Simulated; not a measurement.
Input and command of a plane-wave DFT calculation:

```yaml
crystal:
  lattice:
    - [-5.9546331791, 5.9546331791, 3.0923189354]
    - [5.9546331791, -5.9546331791, 3.0923189354]
    - [5.9546331791, 5.9546331791, -3.0923189354]
  atoms:
    - { symbol: Sr, position: [0.75, 0.25, 0.5] }
    - { symbol: Sr, position: [0.0, 0.0, 0.0] }
    - { symbol: Al, position: [0.1600740017, 0.3925385064, 0.7675354953] }
    - { symbol: Al, position: [0.1425385064, 0.8750030111, 0.7324645047] }
    - { symbol: Al, position: [0.6250030111, 0.3925385064, 0.2324645047] }
    - { symbol: Al, position: [0.1425385064, 0.4100740017, 0.2675354953] }
    - { symbol: Al, position: [0.5899259983, 0.8574614936, 0.7324645047] }
    - { symbol: Al, position: [0.6074614936, 0.8399259983, 0.2324645047] }
    - { symbol: Al, position: [0.1249969889, 0.8574614936, 0.2675354953] }
    - { symbol: Al, position: [0.6074614936, 0.3749969889, 0.7675354953] }
    - { symbol: Bi, position: [0.25, 0.75, 0.5] }
    - { symbol: Bi, position: [0.5, 0.5, 0.0] }
basis:
  ecutwfc: 420
kpoints:
  mp_grid: { grid: [8, 8, 8] }
hamiltonian:
  xc: pbe
scf:
  occupations: { method: gaussian, width: 0.1 }
output:
  forces: true
  stress: true
  eigenvalues: true
relax:
  adjacent_minimum: "off"
  f_tol: 0.01
  max_steps: 80
  cell: { stress_tol: 0.05 }
```

```bash
dft run input.yaml --threads 1 --pin off --max-ram 2560MiB --backend cpu --events-out ev --progress --plain --runs-dir out
```

Processor: Intel(R) Xeon(R) Platinum 8488C (Sapphire Rapids), 1 thread, on a host shared with other jobs.

Problem. How long does it run, and how much memory does it take?

Solution. About 3 min on 1 thread of Intel(R) Xeon(R) Platinum 8488C (Sapphire Rapids), with other jobs on the host, peak memory 1.2 GiB. It solves 49 bands at 59 k points (the mesh reduced by symmetry) with about 8487 plane waves (on the last cell), in 17 SCF iterations over 3 ionic steps.
